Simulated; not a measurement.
## CsBrF4, a known structure type with other elements, at an estimated volume

```xyz
12
Lattice="0.0000 6.3543 0.0000 6.3543 0.0000 0.0000 3.1772 3.1772 -5.7475" Properties=species:S:1:pos:R:3 pbc="T T T"
Br    0.0000    3.1772    0.0000
Br    3.1772    0.0000    0.0000
F     4.1240    7.3011   -4.4118
F     5.4075    4.1240   -4.4118
F     8.5847    5.4075   -4.4118
F     7.3011    8.5847   -4.4118
F     4.1240    5.4075   -1.3357
F     5.4075    2.2304   -1.3357
F     2.2304    0.9468   -1.3357
F     0.9468    4.1240   -1.3357
Cs    0.0000    0.0000    0.0000
Cs    3.1772    3.1772    0.0000
```

Method: r2SCAN, no spin polarisation; PAW, plane waves to 500 eV, 5×5×5 Γ-centred mesh, fermi-dirac occupations (width 0.1 eV), atoms fixed.

**Question.** Is the cell too large or too small?

**Answer.** The pressure is 10.2 GPa (compression positive), so with the atoms held at these fractions the cell would first expand. The principal stresses 3.2, 13.8, 13.8 GPa differ, so its shape would change too.

**Question.** Which orbitals make up the band edges?

**Answer.** Within 0.7 eV of the edges, the states project mainly on F p (50 %) and Br p (48 %) below the gap and on Br p (56 %) and F p (38 %) above it.

**Question.** Where is the largest force?

**Answer.** The largest is on F9 (and as large on other atoms): 0.48 eV/Å, components (0.06, -0.06, -0.48). It makes 125° with the line to a nearest neighbour, Br2 at 1.89 Å.

**Question.** Metal or insulator? Give the gap.

**Answer.** The gap is 4.52 eV, direct at the points sampled. A semilocal functional usually gives too small a gap.

Origin: a known structure type with other elements, at an estimated volume, so it need not be a known compound.

Run time: the run behind this (12 atoms in its input) took 1.9 min of wall time on one thread (processor not recorded). The program was a development build.
